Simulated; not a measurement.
The calculation used DFT PBE, scalar-relativistic, plane waves, PAW. The screen uses 420 eV, coarse Γ-centred meshes (up to 0.6 Å⁻¹ on the start cell), Gaussian smearing of 0.2 eV, tolerances of 0.08 eV/Å and 0.8 GPa and 16 steps at most, with the symmetry of each start kept. No spin polarisation. Energies are free energies per atom, good to about 0.1 eV/atom between metallic cells, end volumes are rough, and groups of ends are read at 0.1 Å.

Two unrelaxed guesses for Hf₇S:

A.

Space group I4/mmm (No. 139). a = 6.497 Å, b = 6.497 Å, c = 7.810 Å, α = 90.00°, β = 90.00°, γ = 90.00°
| atom | site | symmetry | x | y | z |
| --- | --- | --- | --- | --- | --- |
| Hf | 4e | 4mm | 0.0000 | 0.0000 | 0.2496 |
| Hf | 8j | m2m. | 0.2395 | 0.5000 | 0.0000 |
| Hf | 2a | 4/mmm | 0.0000 | 0.0000 | 0.0000 |
| S | 2b | 4/mmm | 0.0000 | 0.0000 | 0.5000 |

B.

Space group I4/mmm (No. 139). a = 5.635 Å, b = 5.635 Å, c = 11.179 Å, α = 90.00°, β = 90.00°, γ = 90.00°
| atom | site | symmetry | x | y | z |
| --- | --- | --- | --- | --- | --- |
| Hf | 8i | m2m. | 0.7203 | 0.0000 | 0.0000 |
| Hf | 4e | 4mm | 0.0000 | 0.0000 | 0.2182 |
| Hf | 2b | 4/mmm | 0.5000 | 0.5000 | 0.0000 |
| S | 2a | 4/mmm | 0.0000 | 0.0000 | 0.0000 |

Question: Compare their energies before and after the relaxation.

Answer: As given, A is lower by 0.80 eV/atom. Relaxed, both fall into the same structure. A goes from I4/mmm at 20.6 Å³/atom to I4/mmm at 31.4 Å³/atom and gains 5.91 eV/atom. B goes from I4/mmm at 22.2 Å³/atom to I4/mmm at 31.4 Å³/atom and gains 6.71 eV/atom. The closest pair in A goes from Hf–S at 1.69 Å to Hf–S at 2.25 Å. The closest pair in B goes from Hf–S at 1.58 Å to Hf–S at 2.25 Å. At the end, in A: Hf on a site of symmetry 4mm has 1 S at 2.49 Å, 1 Hf at 2.64 Å and 4 Hf at 3.35 Å; Hf on a site of symmetry m2m is surrounded by 1 S at 2.25 Å, 1 Hf at 2.50 Å, 2 Hf at 3.18 Å, 2 Hf at 3.35 Å and 2 Hf at 3.72 Å; S is surrounded by 4 Hf at 2.25 Å and 2 Hf at 2.49 Å; 1 more site not described. The lowest end among all the guesses of this search lies 1.98 eV/atom under the better of the two.

These runs have no spin–orbit coupling, which can matter for Hf.

Timing: of two of the runs behind this (PBE cell relaxation; inputs of 8 atoms), the shorter needed 2.6 min of wall time and the longer 2.8 min, on one thread of Intel Xeon 6975P-C (Granite Rapids). Launch command: `dft run input.yaml --threads 1 --pin off --max-ram 2560MiB --backend cpu --events-out ev --progress --plain --runs-dir out`. The hosts were shared, and the program was a development build.
